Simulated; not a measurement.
The system is Sc2C.

```
CELL_PARAMETERS angstrom
0.00000 2.82095 2.82095
2.82095 0.00000 2.82095
2.82095 2.82095 0.00000
ATOMIC_POSITIONS crystal
Sc 0.75000 0.75000 0.75000
Sc 0.25000 0.25000 0.25000
C 0.00000 0.00000 0.00000
```

The cell was built by a generator and needn't be a form met in nature.

Base run:

* Program: an electronic-structure code
* Functional: r2SCAN
* Potentials or basis: built-in PAW
* Cutoff: 500 eV (not typed: the program's choice for these potentials)
* k mesh: 8 × 8 × 8
* Occupations: fermi-dirac, width 0.05 eV
* Spin: no spin polarisation
* Hubbard terms: Sc d U = 2 eV

Its results: band gap on the k mesh none (metal or under the smearing width); pressure 1.6 GPa.

Problem. The run is repeated on the same cell with these changes: hubbard terms from Sc d U = 2 eV to none; hubbard projectors from ortho-atomic (the default) to none. What comes out?

Solution. Band gap on the k mesh none (metal or under the smearing width); pressure -1.2 GPa.

Caveats: the PAW data sets come from PBE, with cores solved anew for the run's functional, which leaves a small shift of forces and pressure; U without spin polarisation on a metal has little footing (some runs); the U is typed as a test and isn't derived for this compound (some runs).

Time and hardware: of two timed runs behind this (inputs of 3 atoms), the shorter took 2.9 s of wall time and the longer 3.4 s, on 2 threads of Arm Neoverse V2. Launch command: `dft run input.yaml --threads 2 --pin off --max-ram 5632MiB --backend cpu --events-out ev --progress --plain --runs-dir out`. The hosts were shared, and the program was a development build.
